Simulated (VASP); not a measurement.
Set up this calculation in VASP 6.6.1, as the native input.

```
Task                   : single point
Functional             : PBE
Potentials or basis    : VASP PAW PBE potentials, release 64 (Rh_pv)
Cutoff                 : 700 eV
k mesh                 : 20 × 20 × 6
Occupations            : methfessel-paxton, width 0.1 eV
Spin                   : no spin polarisation
Dipole correction      : no
Further INCAR settings : ALGO = Fast; EDIFF = 1e-06
```

The structure of Rh (an interface model) lies in POSCAR:

```
Rh                                      
1.0
    2.7081765100      0.0000000000      0.0000000000
   -1.3540882600      2.3453496800      0.0000000000
    0.0000000000      0.0000000000     13.2756761200
  Rh            
     6
Direct
     0.0000000000000000    0.0000000000000000    0.0000000000000000
     0.3333330000000032    0.6666669999999968    0.1672870566129271
     0.6666669999999968    0.3333330000000032    0.3327131033870719
     0.0000000000000000    0.0000000000000000    0.5000001499999982
     0.6666669999999968    0.3333330000000032    0.6672872066129253
     0.3333330000000032    0.6666669999999968    0.8327132533870772
```

The cell was built by a generator and needn't be a form met in nature.

These files were run (other wordings do the same):

INCAR

```
PREC = Accurate ; ENCUT = 700
EDIFF = 1E-6 ; ISMEAR = 1
SIGMA = 0.1 ; LREAL = False
LASPH = True ; NELM = 100
ALGO = Fast ; ISIF = 2
LWAVE = False ; LCHARG = False
GGA = PE ; KPAR = 2
```

KPOINTS

```
regular mesh
0
Gamma
  20 20 6
```

Potentials or basis: VASP PAW PBE potentials, release 64 (Rh_pv).

Command:

```console
$ cat potpaw_PBE.64/Rh_pv/POTCAR > POTCAR
$ mpirun -np 2 vasp_std > vasp.out
```

Results of the run:

* Pressure: 0.2 GPa
* Largest force: 0.003 eV/Å
* Band gap on the k mesh: none (metal or under the smearing width)

Wall time 7.1 min on 2 MPI ranks on Intel(R) Xeon(R) Platinum 8375C CPU @ 2.90GHz (Ice Lake), on a shared host, peak memory 0.84 GiB a rank.
